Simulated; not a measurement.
An input:

```yaml
crystal:
  lattice:
    - [-3.6285469083, 3.6270399438, 1.5405190862]
    - [3.6270399438, -3.6285469083, 1.5405190862]
    - [1.9197145059, 1.9197145059, -1.5432790944]
  atoms:
    - { symbol: Hf, position: [0.9999140881, 8.59119e-05, 0.0] }
    - { symbol: Hf, position: [0.7500859119, 0.2499140881, 0.5] }
hamiltonian:
  xc: pbesol
  pseudopotentials:
    kind: paw
    paw:
      Hf: "pseudopotentials/Hf.paw"
basis:
  ecutwfc: 420
  fft_grid_basis: typed
kpoints:
  mp_grid: { grid: [20, 20, 19], shift: [0, 0, 0] }
magnetization:
  spin_polarized: false
scf:
  occupations: { method: fermi_dirac, width: 0.1 }
output:
  write_density: true
  write_potential: true
  elf: true
  volumetric_format: npy
```

and its output:

```
Warning: the record states the generating functional pbe (its physics header spells it `PBE`), which answers neither for hamiltonian.xc's functional nor for the pbesol family's — results may be inconsistent (PPs are generated against a specific XC)
Engine: dft, x86_64-unknown-linux-gnu
Pseudopotentials: kind: paw
Pseudopotential: Hf, paw, valence charge 26, recommended cutoff 420 eV (normal) 
Functional definition: PBEsol
  exchange = pbesol_x
  correlation = pbesol_c
Crystal: 2 atoms, lattice volume = 42.898 Å³
Basis set: ecut = 420 eV, 825 PW (Γ)
Bands: 32, of which v1, the nominal top of the filled ones, is band 26 counted from 1 (25 counted from 0)
Symmetry: 4 space group operations
Space group: C2/c (ITA 15), of the structure as read, at distance tolerance 3.5e-5 Å
k-points: 2001 of 7600
Non-local potential: Hf, projectors of the file, l = 0: 3, l = 1: 2, l = 2: 2, l = 3: 3
PAW form: soft (Blöchl's): semilocal exchange-correlation on the pseudo side does not see the compensation charge
PAW frozen core: Hf, regenerated for the run's functional, and the local potential with it (the file was generated under x = pbe(κ = 0.804, μ = 0.2195149727645171), c = pbe(β = 0.06672455060314922))
PAW one-centre angular grid: Hf, 590 points (default); XC on 64 Gauss nodes
Initial density: superposition of atomic densities (neutral atoms: chi_scale 0, normalization atom), corrected by the library's trained network
Initial wavefunctions: pseudopotential atomic-orbital guess
Functional: x = pbesol(κ = 0.804, μ = 0.12345679012345678), c = pbesol(β = 0.046)
SCF iter   1: F=—  HF=-31195.811457 eV  |F-HF|=—  |Δ(HF+E_count)|=         —  Δρ=5.52e-3  dr2=1.08e-2  ethr=1.77e-3  ⟨swp⟩=4.8  Hψ=213419  notcnv=0
SCF iter   2: F=—  HF=-31195.810080 eV  |F-HF|=—  |Δ(HF+E_count)|=   1.38e-3  Δρ=3.42e-3  dr2=4.65e-3  ethr=2.09e-5  ⟨swp⟩=1.5  Hψ=83315  notcnv=0
SCF iter   3: F=—  HF=-31195.809471 eV  |F-HF|=—  |Δ(HF+E_count)|=   6.09e-4  Δρ=9.87e-4  dr2=3.30e-4  ethr=8.95e-6  ⟨swp⟩=2.0  Hψ=100192  notcnv=0
SCF iter   4: F=—  HF=-31195.808930 eV  |F-HF|=—  |Δ(HF+E_count)|=   5.40e-4  Δρ=4.03e-4  dr2=4.22e-5  ethr=6.34e-7  ⟨swp⟩=2.0  Hψ=116530  notcnv=0
SCF iter   5: F=—  HF=-31195.808929 eV  |F-HF|=—  |Δ(HF+E_count)|=   1.00e-6  Δρ=5.51e-5  dr2=1.13e-6  ethr=8.11e-8  ⟨swp⟩=2.4  Hψ=96438  notcnv=0
SCF iter   6: F=-31195.808929 eV  HF=-31195.808929 eV  |F-HF|=2.73e-8  |Δ(HF+E_count)|=   1.31e-8  Δρ=1.22e-5  dr2=4.42e-8  ethr=1.92e-10  ⟨swp⟩=2.7  Hψ=219498  notcnv=0
SCF 1 converged in 6 iterations: F = -31195.808929 eV  dr2 = 4.42e-8
SCF converged after 6 iterations
Free energy (F): -31195.808929 eV
Harris-Foulkes:  -31195.808929 eV  (|F-HF|=2.73e-8)
Internal energy: -31195.702317 eV  (E = F + TS)
E sigma→0 (E₀):  -31195.755623 eV
Entropy (-TS):   -0.106613 eV (-53.306 meV/atom)
Fermi energy:    20.397725 eV
--- Per-component energies (eV) ---
  E_band       = 119.144683
  E_kinetic    = 853.263315
  E_local      = -9954.089072  (includes V_loc(G=0)·N_el)
  E_nonlocal   = -2477.166057
  E_hartree    = 4697.215829
  E_xc         = -596.664424
  E_vxc        = -533.481809  (∫ρ·V_xc dr)
  E_paw        = -13615.351790  (= ΣΔE_a)
  E_vpaw       = 2836.186655  (= ΣTr[D̂ρ^β])
  E_aug_tail   = -0.000003  (compensation charges beyond the density's cutoff)
  E_ewald      = -10105.412299
  E_core_change = 2.502183  (= ΣΔE_core)
  E_smearing   = -0.106613  (= −TS)
  E_closure    = 0.000000  (closes the sum)
  Σ components = -31195.808929   (vs F -31195.808929, Δ=0.00e0)
--- Band table (eV; the first three rows and the last of 2001) ---
  k-point 0: bands = ["-41.0797", "-40.9935", "-10.3076", "-9.4766", "-9.3406", "-9.3333", "-9.3001", "-9.2578", "8.9513", "8.9535", "8.9598", "8.9921", "8.9965", "8.9995", "9.0008", "9.0064", "9.0296", "9.0329", "9.0385", "9.0584", "9.0617", "9.0643", "13.1644", "16.7534", "21.1567", "21.1750", "21.6605", "22.4136", "22.4398", "23.0569", "23.1774", "24.9194"]
  k-point 1: bands = ["-41.0777", "-40.9927", "-10.2986", "-9.4958", "-9.3505", "-9.3374", "-9.3225", "-9.2568", "8.9524", "8.9551", "8.9614", "8.9902", "8.9971", "8.9986", "9.0026", "9.0055", "9.0298", "9.0331", "9.0384", "9.0571", "9.0600", "9.0630", "13.2556", "16.8543", "21.0830", "21.1420", "21.5291", "22.4976", "22.5205", "22.9939", "23.0578", "24.9136"]
  k-point 2: bands = ["-41.0721", "-40.9905", "-10.2720", "-9.5509", "-9.3870", "-9.3764", "-9.3489", "-9.2572", "8.9557", "8.9595", "8.9660", "8.9866", "8.9963", "8.9986", "9.0028", "9.0064", "9.0301", "9.0333", "9.0378", "9.0532", "9.0556", "9.0598", "13.5236", "17.1484", "20.8426", "21.0580", "21.1847", "22.7287", "22.7475", "22.7638", "22.9056", "24.8707"]
  k-point 2000: bands = ["-40.9866", "-40.9866", "-10.2741", "-10.2740", "-9.5118", "-9.5105", "-9.4987", "-9.4974", "8.9826", "8.9829", "8.9853", "8.9855", "8.9889", "8.9890", "9.0244", "9.0245", "9.0258", "9.0258", "9.0308", "9.0308", "9.0404", "9.0405", "16.9088", "16.9088", "19.4734", "19.4742", "21.9738", "21.9745", "23.9049", "23.9064", "27.1599", "27.1750"]
```

The run behind this (2 atoms in its input) took 36 s on 2 threads of Intel Xeon 6975P-C (Granite Rapids). The host was shared, so the time is rough. The program was a development build.
